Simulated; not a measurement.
Two states of KCuO$_{3}$

```xyz
10
Lattice="-4.0021 2.8508 2.8606 0.0000 -2.8508 2.8606 -4.0021 -2.8508 -2.8606" Properties=species:S:1:pos:R:3 pbc="T T T"
K     0.0000    0.0000    0.0000
K    -4.0021    0.0000    0.0000
Cu   -2.0011   -2.8508    0.0818
Cu   -6.0032   -2.8508    0.0818
O    -4.0021   -2.8508   -0.0629
O    -4.0021    0.0000    2.7976
O    -2.0011   -4.2415    1.4207
O    -6.0032   -4.2415    1.4207
O    -2.0011   -1.4602    1.4207
O    -6.0032   -1.4602    1.4207
```

Single point with r2SCAN. Cutoff 500 eV, PAW datasets, 3×5×3 Γ-centred k mesh, fermi-dirac filling (width 0.1 eV).

State A: O5 down, O6 down, O7 down, O8 down, O9 up, O10 up (collinear spin). State B: Cu3 down, Cu4 down, O5 down, O6 down, O7 down, O8 down, O9 down, O10 down (collinear spin).

Q: Compare the two self-consistent states.

A: State B is lower by 25.3 meV an atom at zero smearing; in free energy at this smearing B lies -26.4 meV an atom from A.

| state | free energy (meV/atom) | largest moment in a small sphere (μB) | net moment (μB/cell) | gap on mesh (eV) | pressure (GPa) | largest force (eV/Å) |
| --- | --- | --- | --- | --- | --- | --- |
| A | 26.4 | 0.72 | 0.65 | metal | -6.9 | 0.61 |
| B | 0.0 | 0.77 | 5.37 | metal | -6.9 | 0.43 |

Origin: a known structure type with other elements, at an estimated volume, so it need not be a known compound. Caveats: the state breaks the symmetry of the cell; the k mesh is coarse if the cell is a metal.

Timing: of two timed runs behind this (inputs of 10 atoms), the shorter took 2 min of wall time and the longer 4.4 min, on 2 threads (processor not recorded). The program was a development build.
